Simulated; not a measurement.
A single-point calculation of MgO built on the CsCl prototype with a PAW code, at the level Hartree-Fock. The geometry is the r2SCAN minimum.

The input:
```yaml
crystal:
  lattice:
    - [2.6233490555, 0.0, 0.0]
    - [0.0, 2.6233490555, 0.0]
    - [0.0, 0.0, 2.6233490555]
  atoms:
    - { symbol: Mg, position: [0.0, 0.0, 0.0] }
    - { symbol: O, position: [0.5, 0.5, 0.5] }
kpoints:
  mp_grid: { grid: [6, 6, 6] }
  band_path:
    path:
      - [0.0, 0.0, 0.0]
      - [0.0, 0.5, 0.0]
      - [0.5, 0.5, 0.0]
      - [0.5, 0.5, 0.5]
      - [0.0, 0.5, 0.5]
    npoints: 1
hamiltonian:
  xc: hf
scf:
  occupations: { method: fixed }
  n_extra_bands: 4
output:
  forces: true
  stress: true
  eigenvalues: true
  write_density: true
  write_potential: true
  elf: true
  volumetric_format: npy
```

Command: `dft run input.yaml --threads 4 --pin off --max-ram 7372MiB --backend cpu --events-out ev --progress --plain --runs-dir out`. It took 12 s on 4 threads of Arm Neoverse N1 (shared host), load about 0.9 per core; peak host memory 0.61 GiB.

Output, abridged:
```
Functional definition: HF
Crystal: 2 atoms, lattice volume = 18.054 Å³
Basis set: ecut = 420 eV, 365 PW (Γ)
Bands: 12, of which v1, the nominal top of the filled ones, is band 8 counted from 1 (7 counted from 0)
Symmetry: 48 space group operations
Space group: Pm-3m (ITA 221)
k-points: 20 of 216
[warm-up without exact exchange]
SCF iter   1: HF=-2472.634386 eV  Δρ=1.30e-2  dr2=2.40e-2
SCF iter   2: HF=-2472.628196 eV  Δρ=6.79e-3  dr2=5.76e-3
SCF iter   3: HF=-2472.626620 eV  Δρ=9.60e-4  dr2=6.49e-5
SCF 1 stopped early in 3 iterations: F = -2472.626717 eV  dr2 = 6.49e-5
[exact exchange on]
SCF iter   1: HF=-2474.520285 eV  Δρ=2.49e-2  dr2=6.23e-2
preconditioner: auto → none  [insulator: Δε(μ)=12.288 eV  ℏωp=24.6 eV]
SCF iter   2: HF=-2474.474861 eV  Δρ=1.11e-2  dr2=6.43e-2
SCF iter   3: HF=-2474.641083 eV  Δρ=8.12e-3  dr2=1.74e-2
SCF iter   4: HF=-2474.647711 eV  Δρ=3.13e-3  dr2=2.28e-3
SCF iter   5: HF=-2474.647625 eV  Δρ=1.67e-3  dr2=6.58e-4
SCF iter   6: HF=-2474.647652 eV  Δρ=1.25e-3  dr2=2.33e-4
SCF 2 stopped early in 6 iterations: F = -2474.647482 eV  dr2 = 2.33e-4
hybrid outer 1: dexx = +2.554e-1 eV, tail = 1.07e-2 eV
SCF iter   1: HF=-2474.650229 eV  Δρ=5.87e-4  dr2=8.82e-5
SCF iter   2: HF=-2474.650408 eV  Δρ=5.55e-4  dr2=4.56e-5
SCF iter   3: HF=-2474.650387 eV  Δρ=3.40e-4  dr2=2.69e-5
SCF iter   4: HF=-2474.650383 eV  Δρ=1.45e-4  dr2=3.84e-6
SCF iter   5: HF=-2474.650382 eV  Δρ=2.61e-5  dr2=6.65e-8
SCF iter   6: HF=-2474.650382 eV  Δρ=3.47e-6  dr2=1.17e-9
SCF 3 converged in 6 iterations: F = -2474.650382 eV  dr2 = 1.17e-9
hybrid outer 2: dexx = +1.797e-4 eV, tail = 5.87e-5 eV, Δε = 4.06e-2 eV
SCF iter   1: HF=-2474.650393 eV  Δρ=8.44e-5  dr2=5.99e-7
SCF iter   2: HF=-2474.650393 eV  Δρ=5.60e-5  dr2=1.89e-7
SCF iter   3: HF=-2474.650393 eV  Δρ=1.74e-5  dr2=3.45e-8
SCF iter   4: HF=-2474.650393 eV  Δρ=3.60e-6  dr2=1.64e-9
SCF 4 converged in 4 iterations: F = -2474.650393 eV  dr2 = 1.64e-9
hybrid outer 3: dexx = +1.476e-6 eV, tail = 2.89e-7 eV, Δε = 2.75e-3 eV, ΔF = 6.05e-30 eV/Å
SCF iter   1: HF=-2474.650393 eV  Δρ=7.73e-6  dr2=6.64e-9
SCF iter   2: HF=-2474.650393 eV  Δρ=3.81e-6  dr2=1.31e-9
SCF 5 converged in 2 iterations: F = -2474.650393 eV  dr2 = 1.31e-9
hybrid outer 4: dexx = +6.056e-9 eV, tail = 6.85e-9 eV, Δε = 1.83e-4 eV, ΔF = 3.68e-30 eV/Å
hybrid SCF converged: 4 outer / 18 inner (+3 warm-up)
Free energy (F): -2474.650393 eV
Fermi energy:    5.307780 eV
--- Stress (GPa, compression-positive) ---
       -4.403645       0.000000       0.000000
        0.000000      -4.403645       0.000000
        0.000000       0.000000      -4.403645
  P = ⅓ Tr σ = -4.4036 GPa (-44.036 kbar)
```

The file bands.tsv (bands near the Fermi energy, numbered from 0, rounded):
```tsv
# k_distance	band_3	band_4	band_5	band_6	band_7	band_8	band_9	band_10	band_11
# fermi_ev = 5.307780
# [0, 0, 0] at k_distance = 0.000000
# [0, 0.5, 0] at k_distance = 1.197550
# [0.5, 0.5, 0] at k_distance = 2.395101
# [0.5, 0.5, 0.5] at k_distance = 3.592651
# [0, 0.5, 0.5] at k_distance = 4.790202
# levels_relative_to = fermi_ev
0.000	-52.134	-25.016	-1.319	-1.319	-1.319	12.937	21.137	21.137	33.576
1.198	-52.121	-23.552	-8.010	-0.742	-0.742	17.996	21.592	26.025	28.604
2.395	-52.110	-22.532	-5.985	-5.985	0.000	15.335	24.632	24.632	24.811
3.593	-52.215	-21.500	-4.735	-4.735	-4.735	18.134	18.134	18.134	28.753
4.790	-52.110	-22.532	-5.985	-5.985	0.000	15.335	24.632	24.632	24.811
```
In order the rows are Γ, X, M, R, M.

Planar averages along the third cell vector, from rho_z.tsv and v_z.tsv (valence density with its augmentation; electrostatic potential energy of an electron, of which only differences have a meaning):

| z (Å) | ρ (e/Å³) | v_es (eV) |
| --- | --- | --- |
| 0.00 | 1.932 | -4.55 |
| 0.15 | 1.657 | -3.54 |
| 0.29 | 1.058 | -0.81 |
| 0.44 | 0.558 | 2.74 |
| 0.73 | 0.419 | 7.04 |
| 0.87 | 0.597 | 6.47 |
| 1.02 | 0.820 | 5.54 |
| 1.17 | 1.000 | 4.65 |
| 1.31 | 1.067 | 4.30 |
| 1.46 | 1.000 | 4.65 |
| 1.60 | 0.820 | 5.54 |
| 1.75 | 0.597 | 6.47 |
| 2.04 | 0.367 | 5.92 |
| 2.19 | 0.558 | 2.74 |
| 2.33 | 1.058 | -0.81 |
| 2.48 | 1.657 | -3.54 |

With Hartree-Fock the valence top lies at M and the conduction bottom at Γ, 12.94 eV higher; the smallest vertical gap, at Γ, is 14.26 eV. Edges are sought over the mesh and the listed points. The mean pressure is -4.4 GPa (compression positive), so Hartree-Fock would shrink the cell's volume. (The program warns that its thresholds are loose for a hybrid's stress.)

No spin polarisation. The prototype was imposed, so other structures may be more stable.

The meshes of the hybrids are coarse, so their gaps aren't converged to the digits shown.
